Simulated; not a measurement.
Level: r2SCAN, no spin polarisation; 500 eV; 3×5×3 (shifted by 0, 0.5, 0.5 steps) mesh; fermi-dirac occupations (width 0.1 eV); the program, fixed geometry.

Computed maps in the lattice plane spanned by a (left to right, 6.31 Å, 19 points from zero) and c (bottom to top, 7.25 Å, 22 points from zero), 92° apart, at height 0.239 along b. The fields are smooth PAW ones with compensation charges, not the true ones near nuclei.

Valence density. Digits on a logarithmic scale: 0 up to 0.03 e/Å³, each further digit a factor of 1.6, 9 from 1.3 e/Å³ up:
```
6555555677766678998
5555555799996666766
5555556999997655665
6655456999997555566
9865456999996545689
9985445799975445799
9996555566654445899
9986555555554455899
9975556665555555699
7655678886555555667
5555699998666666655
4455799999766666655
4456899999776535665
4455799999776414665
4456789987666546665
5556777766566667665
5566777765556677766
6666556665455678887
7665325665445689999
8776445655445699999
8766666655455699999
7666666655555689999
```

ELF. Ten even steps from '0' (0.09) to '9' (0.79):
```
1344553013312324652
3333430189961342222
2123320695793144433
1002311880593033211
8510210798981021048
8950110278720120299
1970132111001220494
6960244332112320397
9721432222333331069
3113313431234454102
0133148983145667620
3342288596257435874
4442287386275111686
3343268884374161576
3345335531475113785
4357864323567678875
3567788765457886433
2574125874335642332
2572231674234327886
3473112774344259678
3375236863344269369
2356677510024238997
```

Question: The cell is NbReSi. Which atoms lie within 0.2 Å of this plane, and where (fractions of a and c)?

Answer: Si at (0.73, 0.37), Si at (0.24, 0.13), Nb at (0.98, 0.68), Nb at (0.48, 0.83), Re at (0.36, 0.42), Re at (0.86, 0.06). The whole cell:
```xyz
12
Lattice="6.3132 -0.0584 -0.1185 -0.0347 3.6419 -0.0240 -0.1349 -0.0461 7.2458" Properties=species:S:1:pos:R:3 pbc="T T T"
Si    4.5596    0.8118    2.5795
Si    4.6718    2.7264    6.2621
Si    1.4940    0.8963    0.8743
Si    1.5875    2.6435    4.4206
Nb    6.0995    0.9146    4.7716
Nb    3.2667    2.6829    1.1520
Nb    2.9413    0.8356    5.9252
Nb    0.0841    2.7406    2.3234
Re    2.2094    0.8447    3.0257
Re    0.7812    2.6691    6.6989
Re    5.4165    0.7945    0.3273
Re    3.9814    2.6572    3.9756
```

Origin: a cell with some sites substituted, so it need not be a known compound. Caveats: the k mesh is coarse if the cell is a metal; atoms or cell far from equilibrium.

The run behind this (12 atoms in its input) took 2.5 min on 2 threads (processor not recorded). The program was a development build.
